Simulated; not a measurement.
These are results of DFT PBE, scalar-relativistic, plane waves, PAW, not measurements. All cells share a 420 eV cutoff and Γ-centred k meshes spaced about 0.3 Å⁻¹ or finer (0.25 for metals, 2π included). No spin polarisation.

This relaxed Sn3S5 cell comes from a structure search over trial cells.

```
Sn S
1.0
     3.77952    2.18210    5.63815
    -3.77952    2.18210    5.63815
     0.00000   -4.36421    5.63815
Sn S
3 5
Direct
  0.75831 0.24169 0.50000
  0.50000 0.75831 0.24169
  0.24169 0.50000 0.75831
  0.09972 0.90028 0.50000
  0.50000 0.09972 0.90028
  0.90028 0.50000 0.09972
  0.39482 0.39482 0.39482
  0.60518 0.60518 0.60518
```

Wave vectors count in units of this cell's reciprocal vectors.

Question: Does it survive phonon and random-displacement tests?

Answer: No. The phonons at Γ go imaginary, to 131i cm⁻¹ at q = (0.00, 0.00, 0.00). (Phonon run: 6×6×6 k mesh, Gaussian smearing of 0.10 eV.) With atoms moved at random and symmetry off, it falls by 21 meV/atom into P1 (No. 1). Conventional cell: a = 7.014 Å, b = 7.119 Å, c = 7.183 Å, α = 63.2°, β = 63.7°, γ = 64.0°. Sn on its first site is surrounded by 5 S at 2.57–2.74 Å and 2 Sn at 3.35–3.36 Å; Sn on its second site has 5 S at 2.57–2.75 Å and 2 Sn at 3.35–3.36 Å; around Sn on its third site lie 5 S at 2.57–2.74 Å and 2 Sn at 3.35 Å; around S on its first site lie 3 Sn at 2.57–2.74 Å; 4 more sites not described.

```yaml
crystal:
  lattice:
    - [7.01406, 0.00000, 0.00000]
    - [3.12522, 6.39673, 0.00000]
    - [3.18594, 2.05267, 6.10224]
  atoms:
    - { symbol: Sn, position: [0.22406, 0.53845, 0.73688] }
    - { symbol: Sn, position: [0.53918, 0.73704, 0.22456] }
    - { symbol: Sn, position: [0.73629, 0.22391, 0.53803] }
    - { symbol: S, position: [0.92188, 0.46009, 0.11648] }
    - { symbol: S, position: [0.46014, 0.11605, 0.92142] }
    - { symbol: S, position: [0.11776, 0.92390, 0.46281] }
    - { symbol: S, position: [0.61351, 0.60259, 0.59985] }
    - { symbol: S, position: [0.38718, 0.39797, 0.39996] }
```

Weakly bound directions are ill-defined at this level, which has no dispersion term. Phonons of metals hang on the k mesh and the smearing.

Wall-clock times, where recorded: PBE cell relaxation (2 runs, 8 atoms), 2.6 to 4.4 min each on 1 to 4 threads; PBE phonon run, 7.1 min on 3 threads. They ran on Intel Xeon Platinum 8259CL (Skylake/Cascade Lake). Launch command of the longest: `dft run input.yaml --threads 3 --pin off --max-ram 7680MiB --backend cpu --events-out ev --progress --plain --runs-dir out`. Each time covers all that its run computed. The hosts were shared, so the times are rough. The program was a development build.
